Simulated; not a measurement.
## CdHg₃Te₄ (P-4m2)

Theory: DFT PBE, scalar-relativistic, plane waves, PAW.

Plane waves to 420 eV, a k mesh through Γ of 8×8×4 on the computed 8-atom cell and Gaussian smearing (0.10 eV); no spin polarisation.

The structure is relaxed at this level of theory with its symmetry kept, and needn't be the ground state of this composition.

Space group P-4m2 (No. 115), tetragonal, a = 4.700 Å, c = 13.268 Å. Around Cd lie 4 Te at 2.87 Å; Hg on a site of symmetry 2mm is surrounded by 4 Te at 2.88 Å; Hg on a site of symmetry -4m2 is surrounded by 4 Te at 2.88 Å; Te on its first site is surrounded by 2 Cd at 2.87 Å and 2 Hg at 2.88 Å; around Te on its second site lie 4 Hg at 2.88 Å.

| Quantity | Value |
| --- | --- |
| Volume per atom | 36.63 Å³ |
| Formation energy from the elements' standard states (uncorrected) | -0.245 eV/atom |
| Kohn–Sham band gap | zero, with almost no states at the Fermi level |
| Density of states at the Fermi level | 0.0 states/eV per cell |
| Orbital (Löwdin) character within 0.5 eV of the Fermi level | Te 5p 88 % |
| Bader charge by site (e) | Cd (1 in the cell) 0.51, Hg (2 in the cell) 0.14, Hg (1 in the cell) 0.13, Te (2 in the cell) -0.33, Te (2 in the cell) -0.13 |

Spin-orbit coupling is left out, which matters for the bands of heavy elements.

The cell was found from a structure generator's guess, not taken from experiment. Löwdin shares on free-atom orbitals overweight diffuse shells.

Wall time of the runs with 8 atoms in the input, where recorded: PBE cell relaxation, 66 s; PBE single point, 2.6 min. They ran on 4 threads of Arm Neoverse V2. Launch command: `dft run input.yaml --threads 4 --pin off --max-ram 8192MiB --backend cpu --events-out ev --progress --plain --runs-dir out`. This isn't a like-for-like benchmark. The hosts were shared, so the times are rough. The program was a development build.
